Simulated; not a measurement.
Input

```yaml
crystal:
  lattice:
    - [2.5055171704, 0.0, 0.0]
    - [-1.2527585852, 2.1698415192, 0.0]
    - [0.0, 0.0, 8.2008767057]
  atoms:
    - { symbol: Ni, position: [0.0, 0.0, 1.0], spin: -0.705 }
    - { symbol: Ni, position: [0.0, 0.0, 0.5], spin: -0.705 }
    - { symbol: Ni, position: [0.3333333333, 0.6666666667, 0.25], spin: -0.715 }
    - { symbol: Ni, position: [0.6666666667, 0.3333333333, 0.75], spin: -0.715 }
hamiltonian:
  xc: revpbe
  pseudopotentials:
    kind: paw
    paw:
      Ni: "pseudopotentials/Ni.paw"
basis:
  ecutwfc: 420
  fft_grid_basis: typed
kpoints:
  mp_grid: { grid: [19, 19, 5], shift: [0, 0, 0] }
magnetization:
  spin_polarized: true
scf:
  occupations: { method: fermi_dirac, width: 0.05 }
```

Output

```
Engine: dft, aarch64-unknown-linux-gnu
Pseudopotentials: kind: paw
Pseudopotential: Ni, paw, valence charge 18, recommended cutoff 420 eV (normal) 
Functional definition: revPBE
  parameter kappa = 1.245
  parameter beta = 0.06672455060314922
  exchange = pbe_x(kappa = kappa, mu = beta*pi^2/3)
  correlation = pbe_c(beta = beta)
Crystal: 4 atoms, lattice volume = 44.585 Å³
Basis set: ecut = 420 eV, 885 PW (Γ)
Bands: 45, of which v1, the nominal top of the filled ones, is band 36 counted from 1 (35 counted from 0)
Symmetry: 24 space group operations
Space group: P63/mmc (ITA 194), of the structure as read, at distance tolerance 3.5e-5 Å
Magnetic group: BNS 194.263 (UNI 1493), of the structure as read, at distance tolerance 3.5e-5 Å
k-points: 120 of 1805
Non-local potential: Ni, projectors of the file, l = 0: 3, l = 1: 2, l = 2: 3, l = 3: 1
PAW form: soft (Blöchl's): semilocal exchange-correlation on the pseudo side does not see the compensation charge
PAW frozen core: Ni, regenerated for the run's functional, and the local potential with it (the file was generated under x = pbe(κ = 0.804, μ = 0.2195149727645171), c = pbe(β = 0.06672455060314922))
PAW one-centre angular grid: Ni, 590 points (default); XC on 64 Gauss nodes
Initial density: superposition of atomic densities (chi_scale 0.1, normalization cell)
Starting moments: Σ|m| = 2.84 μB on 4 of 4 sites
Initial wavefunctions: pseudopotential atomic-orbital guess
Functional: x = revpbe(κ = 1.245, μ = 0.2195149727645171), c = pbe(β = 0.06672455060314922)
iter 1 solved again at ethr=1.95e-3 eV; its pass at ethr=3.10e-3 eV (dr2=1.41e0 eV) is discarded
SCF iter   1: F=—  HF=-23369.964902 eV  |F-HF|=—  |Δ(HF+E_count)|=         —  Δρ=7.75e-2 (↑7.75e-2 ↓1.41e-2)  dr2=1.41e0  dr2_m=7.62e-1  M=-3.414 μB ∫|m|=3.612 μB  β_m=0.30  ethr=1.95e-3  ⟨swp⟩=1.4  Hψ=47421  notcnv=0
Mixer restart at iter 1: flushing history
spin=Collinear: Kerker preconditioning applied to the charge; magnetization (m = ρ↑ − ρ↓) channel mixes plain (no charge-response kernel on spin).
SCF iter   2: F=—  HF=-23369.995720 eV  |F-HF|=—  |Δ(HF+E_count)|=   3.08e-2  Δρ=3.00e-2 (↑1.81e-2 ↓3.00e-2)  dr2=5.94e-2  dr2_m=1.91e-1  M=-3.125 μB ∫|m|=3.379 μB  β_m=0.34  ethr=1.95e-3  ⟨swp⟩=2.0  Hψ=16504  notcnv=0
SCF iter   3: F=—  HF=-23371.268832 eV  |F-HF|=—  |Δ(HF+E_count)|=    1.27e0  Δρ=2.24e-2 (↑7.98e-3 ↓2.24e-2)  dr2=1.10e-1  dr2_m=4.68e-2  M=-2.991 μB ∫|m|=3.287 μB  β_m=0.61  ethr=8.25e-5  ⟨swp⟩=2.4  Hψ=19831  notcnv=0  defer=320
SCF iter   4: F=—  HF=-23372.953305 eV  |F-HF|=—  |Δ(HF+E_count)|=    1.68e0  Δρ=2.17e-2 (↑2.17e-2 ↓1.27e-2)  dr2=3.10e-1  dr2_m=1.15e-2  M=-2.727 μB ∫|m|=3.101 μB  β_m=0.81  ethr=8.25e-5  ⟨swp⟩=2.7  Hψ=20679  notcnv=0  defer=327
SCF iter   5: F=—  HF=-23373.159580 eV  |F-HF|=—  |Δ(HF+E_count)|=   2.06e-1  Δρ=2.77e-3 (↑2.77e-3 ↓2.12e-3)  dr2=3.79e-3  dr2_m=1.18e-3  M=-2.632 μB ∫|m|=3.034 μB  β_m=0.88  ethr=8.25e-5  ⟨swp⟩=2.6  Hψ=21426  notcnv=0  defer=466
SCF iter   6: F=—  HF=-23373.159225 eV  |F-HF|=—  |Δ(HF+E_count)|=   3.55e-4  Δρ=5.11e-3 (↑5.11e-3 ↓2.38e-3)  dr2=1.61e-2  dr2_m=9.22e-4  M=-2.640 μB ∫|m|=3.043 μB  β_m=0.88  ethr=5.26e-6  ⟨swp⟩=2.0  Hψ=21889  notcnv=0  defer=482
SCF iter   7: F=—  HF=-23373.158694 eV  |F-HF|=—  |Δ(HF+E_count)|=   5.31e-4  Δρ=2.51e-3 (↑2.51e-3 ↓1.50e-3)  dr2=4.50e-3  dr2_m=1.47e-4  M=-2.640 μB ∫|m|=3.045 μB  β_m=0.89  ethr=5.26e-6  ⟨swp⟩=2.5  Hψ=19151  notcnv=0  defer=482
SCF iter   8: F=—  HF=-23373.160746 eV  |F-HF|=—  |Δ(HF+E_count)|=   2.05e-3  Δρ=2.42e-4 (↑2.42e-4 ↓1.80e-4)  dr2=4.41e-5  dr2_m=8.19e-7  M=-2.628 μB ∫|m|=3.037 μB  β_m=0.94  ethr=5.26e-6  ⟨swp⟩=2.0  Hψ=16863  notcnv=0  defer=467
SCF iter   9: F=—  HF=-23373.160779 eV  |F-HF|=—  |Δ(HF+E_count)|=   3.38e-5  Δρ=1.26e-4 (↑1.26e-4 ↓4.39e-5)  dr2=9.53e-6  dr2_m=8.86e-7  M=-2.629 μB ∫|m|=3.037 μB  β_m=0.90  ethr=6.13e-8  ⟨swp⟩=2.0  Hψ=15532  notcnv=0  defer=467
SCF iter  10: F=—  HF=-23373.160778 eV  |F-HF|=—  |Δ(HF+E_count)|=   1.01e-6  Δρ=5.31e-5 (↑5.31e-5 ↓1.70e-5)  dr2=1.18e-6  dr2_m=1.92e-7  M=-2.629 μB ∫|m|=3.037 μB  β_m=0.95  ethr=1.32e-8  ⟨swp⟩=2.0  Hψ=13399  notcnv=0  defer=467
SCF iter  11: F=—  HF=-23373.160779 eV  |F-HF|=—  |Δ(HF+E_count)|=   6.24e-7  Δρ=4.89e-5 (↑4.89e-5 ↓1.23e-5)  dr2=1.22e-6  dr2_m=1.45e-7  M=-2.629 μB ∫|m|=3.037 μB  β_m=0.98  ethr=1.63e-9  ⟨swp⟩=2.4  Hψ=15258  notcnv=0  defer=467
SCF iter  12: F=—  HF=-23373.160779 eV  |F-HF|=—  |Δ(HF+E_count)|=   9.51e-9  Δρ=4.81e-6 (↑4.81e-6 ↓4.49e-6)  dr2=2.34e-8  dr2_m=3.37e-10  M=-2.629 μB ∫|m|=3.037 μB  β_m=0.88  ethr=1.63e-9  ⟨swp⟩=2.0  Hψ=14318  notcnv=0  defer=467
SCF iter  13: F=-23373.160779 eV  HF=-23373.160779 eV  |F-HF|=4.31e-8  |Δ(HF+E_count)|=  8.73e-10  Δρ=9.42e-6 (↑9.42e-6 ↓2.88e-6)  dr2=4.78e-8  dr2_m=4.87e-9  M=-2.629 μB ∫|m|=3.037 μB  ethr=3.25e-11  ⟨swp⟩=1.7  Hψ=30169  notcnv=0
SCF 1 converged in 13 iterations: F = -23373.160779 eV  dr2 = 4.78e-8
SCF converged after 13 iterations
Magnetization: -2.6291 μB (34.6855 up, 37.3145 down)
Absolute magnetization: 3.0406 μB (∫|ρ↑−ρ↓|, with the PAW one-centre terms)
Spin contamination: 0.0349 ħ² per cell (⟨S²⟩ above its minimum at these occupations)
Per-site moments (μB) at R_I (Å): [(-0.6957989061169118, 1.0335258327936903), (-0.6957989061169116, 1.0335258327936903), (-0.7049211410394008, 1.0335258327936903), (-0.7049211410394008, 1.0335258327936903)]
Free energy (F): -23373.160779 eV
Harris-Foulkes:  -23373.160779 eV  (|F-HF|=4.31e-8)
Internal energy: -23373.099763 eV  (E = F + TS)
E sigma→0 (E₀):  -23373.130271 eV
Entropy (-TS):   -0.061017 eV (-15.254 meV/atom)
Fermi energy:    17.762552 eV
--- Per-component energies (eV) ---
  E_band       = -1167.074042
  E_kinetic    = 1125.805813
  E_local      = -13909.764211  (includes V_loc(G=0)·N_el)
  E_nonlocal   = 2543.186556
  E_hartree    = 5805.461433
  E_xc         = -338.203899
  E_vxc        = -435.678280  (∫ρ·V_xc dr)
  E_paw        = -6534.779886  (= ΣΔE_a)
  E_vpaw       = -2101.563313  (= ΣTr[D̂ρ^β])
  E_aug_tail   = 0.002005  (compensation charges beyond the density's cutoff)
  E_ewald      = -12064.681646
  E_core_change = -0.125928  (= ΣΔE_core)
  E_smearing   = -0.061017  (= −TS)
  E_closure    = -0.000000  (closes the sum)
  Σ components = -23373.160779   (vs F -23373.160779, Δ=0.00e0)
```

Command:

```sh
dft run input.yaml --threads 2 --pin off --max-ram 5120MiB --backend cpu --events-out ev --progress --plain --runs-dir out
```

On 2 threads of Arm Neoverse N1 (shared host) this took about 36 s of wall time and 70 s of CPU time.
